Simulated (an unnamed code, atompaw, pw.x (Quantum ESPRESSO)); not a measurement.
# From atom to crystal: PAW (atompaw) potential for aluminium (Al)

- Element: Al
- Generator: atompaw 4.2.0.5
- Type: PAW
- Functional: PBE
- Relativity: scalar-relativistic
- Frozen core: [Ne]
- Valence charge: 3
- Reference configuration: 3s2 3p1
- Partial waves: 3s (bound): rc 2.20 bohr; 3s channel at 0.2 Ry: rc 2.20 bohr; 3p (bound): rc 2.15 bohr; 3p channel at 1.75 Ry: rc 2.15 bohr; 3d channel at 0.25 Ry: rc 2.20 bohr; 3d channel at 1.7 Ry: rc 2.20 bohr
- Local potential: bessel scheme, radius 1.90 bohr
- Core correction: smooth core density matched at 2.00 bohr
- Augmentation charge: sinc compensation charge, radius 1.80 bohr; PAW radius 2.20 bohr; waves and projectors: custom polynom gramschmidtortho

Atomic tests: cutoffs needed: 8 Ry and 10 Ry (the cutoffs (Ry, on a coarse ladder) from which the occupation-weighted sum of valence levels, in a spherical-Bessel basis at the reference potential, stays within 10 and 1 mRy of its value at 400 Ry); ghost test: no extra level below or beside the all-electron valence levels (s, p, d, f tested) (spherical-Bessel basis up to 400 Ry, 20 bohr box); lowest eigenvalue of the overlap operator: 0.35 (s channel).

Crystal test: fcc Al in pw.x 7.5, no spin, 14³ k-points, Fermi–Dirac smearing 0.01 Ry, cutoffs 40/400 Ry. The reference is all-electron LAPW (unnamed code) with the same functional, mesh and smearing; V0 and B0 come from Birch–Murnaghan fits to the pressures at five volumes. Errors are pseudo minus all-electron; Δ is the rms difference of the E(V) curves that follow from these fits, minima aligned, over ±6 % about the mean V0. Mesh and smearing are coarse, so the numbers serve the comparison and aren't converged zero-temperature values; the lattice is a test structure that the element need not adopt.

All-electron: a0 = 4.040 Å (V0 = 16.49 Å³/atom), B0 = 76.6 GPa.

Q: How far does the potential miss the all-electron equation of state?

A: mean pressure error (GPa): +0.11; a0 (Å): 4.042; a0 error (%): +0.05; B0 error (%): +0.4; Δ (meV/atom): 0.4.

```csv
V (Å³/atom),P all-electron (GPa),P pseudo (GPa)
15.701,4.22,4.38
16.114,1.87,2.00
16.527,-0.17,-0.06
16.940,-1.94,-1.85
17.353,-3.46,-3.39
```

Q: At the middle volume, how do free energy and pressure move when the wave cutoff is lowered (ecutrho held at 400 Ry)?

A:

```tsv
cutoff (Ry)	shift of F (meV/atom)	shift of P (GPa)
18	+1.4	-0.04
24	+0.4	-0.01
32	+0.0	-0.00
```

The run at the middle volume (104 k-points, 6 iterations) took about 8.6 s on one core of a shared host (AMD EPYC 7R43 64-Core Processor, 256 threads, 1004 GiB, load 77).
